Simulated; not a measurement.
Structure search: one Si3B2C2 candidate

Method: DFT PBE, scalar-relativistic, plane waves, PAW. Cutoff 420 eV, Gaussian smearing, Γ-centred meshes. Cell and atoms relax first on a coarse mesh, the cell is then made exact in the group found at 0.06 to 0.08 Å, and last on a converged mesh; the steps can't lower the symmetry of their start. No spin polarisation.

Recipe of this trial structure of Si3B2C2: random cell by space group and Wyckoff sites (Immm, No. 71). The dimensions are guesses.

```cif
data_structure
_symmetry_space_group_name_H-M 'Immm'
_symmetry_Int_Tables_number 71
_cell_length_a 5.2159
_cell_length_b 5.5125
_cell_length_c 6.0344
_cell_angle_alpha 90.000
_cell_angle_beta 90.000
_cell_angle_gamma 90.000
_cell_volume 173.50
loop_
_atom_site_label
_atom_site_type_symbol
_atom_site_symmetry_multiplicity
_atom_site_Wyckoff_symbol
_atom_site_fract_x
_atom_site_fract_y
_atom_site_fract_z
_atom_site_occupancy
Si1 Si 4 e 0.68818 0.00000 0.00000 1
Si2 Si 2 c 0.00000 0.00000 0.50000 1
B1 B 4 j 0.00000 0.50000 0.29657 1
C1 C 4 g 0.00000 0.27528 0.00000 1
```

Energies over the elements count from the elements' standard structures at the same level, with no fitted energy shifts.

**Question.** What does it relax into?

**Answer.** The symmetry stays Immm (No. 71). The volume per atom shrinks by 15.0 %, from 12.4 to 10.5 Å³. The shortest distance goes from 1.57 Å (Si–B) to 1.63 Å (B–C). Conventional cell: a = 4.857 Å, b = 5.391 Å, c = 5.635 Å. Si on a site of symmetry 2mm has 2 C at 1.93 Å, 2 B at 2.11 Å, 2 Si at 2.39–2.47 Å and 4 Si at 2.95–3.08 Å; Si on a site of symmetry mmm has 4 B at 2.66 Å, 4 C at 2.72 Å and 8 Si at 2.95–3.08 Å; B is surrounded by 2 C at 1.63 Å, 2 Si at 2.11 Å, 1 B at 2.16 Å and 2 Si at 2.66 Å; around C lie 2 B at 1.63 Å, 2 Si at 1.93 Å, 1 C at 2.43 Å and 2 Si at 2.72 Å.

```xyz
7
Lattice="-2.4286 2.6954 2.8175 2.4286 -2.6954 2.8175 2.4286 2.6954 -2.8175" Properties=species:S:1:pos:R:3 pbc="T T T"
Si    3.6238    0.0000    0.0000
Si    1.2334    0.0000    0.0000
Si    0.0000    0.0000    2.8175
B     0.0000    2.6954    1.0806
B     2.4286    0.0000    1.7369
C     0.0000    1.4802    0.0000
C     0.0000    3.9106    0.0000
```

**Question.** Give its energy and gap.

**Answer.** The energy over the elements is +0.60 eV/atom and the gap on the 8×8×8 mesh of the 7-atom cell is 0 eV (a metal).

The separate elements lie lower, so it is unstable against them.

The last run used Gaussian smearing of 0.10 eV. The reference form of C is held partly by dispersion forces, which this level lacks. A structure relaxed within its symmetry needn't be a true minimum. Another cell of the same search, in I-4m2, lies 0.53 eV/atom lower, so this cell isn't the stable form at this level.

Wall time of the runs, where recorded: PBE single point (2 runs, 7 atoms), 26 s each on one thread; PBE cell relaxation (3 runs, 7 to 14 atoms), 31 s to 1.7 min each on 1 to 4 threads. They ran on Intel Xeon Platinum 8259CL (Skylake/Cascade Lake). Launch command of the longest: `dft run input.yaml --threads 4 --pin off --max-ram 10240MiB --backend cpu --events-out ev --progress --plain --runs-dir out`. The times give a sense of scale, and aren't a controlled comparison. The hosts were shared, so the times are rough. The program was a development build.
